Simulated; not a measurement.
Method: DFT PBE, scalar-relativistic, plane waves, PAW. All cells share a 420 eV cutoff and Γ-centred k meshes spaced about 0.3 Å⁻¹ or finer (0.25 for metals, 2π included). No spin polarisation.

A search over trial structures of Tl3ICl2 gave this relaxed cell.

```
Tl I Cl
1.0
     4.75160    0.00000    0.00000
    -2.37580    4.11500    0.00000
     0.00000    0.00000   11.66279
Tl I Cl
3 1 2
Direct
  0.33333 0.66667 0.30970
  0.66667 0.33333 0.69030
  0.00000 0.00000 0.00000
  0.00000 0.00000 0.50000
  0.33333 0.66667 0.84445
  0.66667 0.33333 0.15555
```

Q: Is this structure dynamically stable?

A: As far as tested, yes. The phonons on a 2×2×1 q mesh of the computed 6-atom cell show no imaginary mode. After random moves of the atoms it relaxes back. The optical modes at Γ run from 24 to 136 cm⁻¹ without the long-range field that lifts LO modes in polar insulators. Tl on a site of symmetry 3m is surrounded by 3 Cl at 3.28 Å and 3 I at 3.53 Å; Tl on a site of symmetry -3m is surrounded by 6 Cl at 3.29 Å; around I lie 6 Tl at 3.53 Å; around Cl lie 6 Tl at 3.28–3.29 Å.

These runs have no spin–orbit coupling, which can matter for I and Tl.

Wall time of the runs, where recorded: PBE cell relaxation (6 atoms), 63 s on one thread; PBE phonon run, 14 min on 3 threads. They ran on Intel Xeon at 2.5 GHz (Skylake/Cascade Lake). The times give a sense of scale, and aren't a controlled comparison. The hosts were shared with other jobs. The program was a development build.
